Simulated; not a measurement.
Computed with DFT PBE, scalar-relativistic, plane waves, PAW. All cells share a 420 eV cutoff and Γ-centred k meshes spaced about 0.3 Å⁻¹ or finer (0.25 for metals, 2π included). No spin polarisation.

These are static total energies at zero pressure.

Two relaxed structures of ZrTa3N4:

A.

```xyz
8
Lattice="2.9874 0.0000 0.0000 -1.4937 2.5871 0.0000 0.0000 0.0000 11.6370" Properties=species:S:1:pos:R:3 pbc="T T T"
Zr    0.0000    0.0000    0.0000
Ta    0.0000    0.0000    5.8185
Ta    0.0000    0.0000    8.7057
Ta    0.0000    0.0000    2.9314
N     0.0000    1.7248    7.2521
N     0.0000    1.7248    4.3849
N     0.0000    1.7248   10.0790
N     0.0000    1.7248    1.5580
```

B.

```xyz
8
Lattice="5.9885 0.0000 0.0000 -2.9942 5.1862 0.0000 0.0000 0.0000 2.9007" Properties=species:S:1:pos:R:3 pbc="T T T"
Zr    0.0000    0.0000    0.0000
Ta    0.0000    5.1709    0.0000
Ta   -1.4839    2.6007    0.0000
Ta    1.4839    2.6007    0.0000
N    -1.4433    4.2907    1.4504
N     1.4433    4.2907    1.4504
N     2.9942    1.7287    1.4504
N     0.0000    1.7909    1.4504
```

Problem. Which arrangement of the elements on these sites is preferred, and by what margin?

Solution. A is lower, by 19 meV/atom. The two share one framework of sites and differ in which element sits where. A has Zr and Ta ordered on tungsten carbide sites, space group P-6m2 (No. 187), 11.2 Å³/atom and no gap on its mesh; B has Zr and Ta ordered on tungsten carbide sites, space group P-6m2 (No. 187), 11.3 Å³/atom and no gap. Counting N atoms around Ta and Zr (those within 1.25 times the shortest such distance or 1.15 times the sum of covalent radii), A and B both have Zr 6, Ta 6. Both come from invented guesses.

For metals, differences of a few meV/atom aren't resolved. These runs have no spin–orbit coupling, which can matter for Ta.

Wall times, where recorded: PBE cell relaxation (12 runs, 8 atoms), 15 s to 5 min each on one thread; PBE phonon run, 19 min on 3 threads. They ran on Intel Xeon Platinum 8259CL (Skylake/Cascade Lake). Launch command of the longest: `dft run input.yaml --threads 3 --pin off --max-ram 7680MiB --backend cpu --events-out ev --progress --plain --runs-dir out`. Each time covers all that its run computed. The hosts were shared, so the times are rough. The program was a development build.
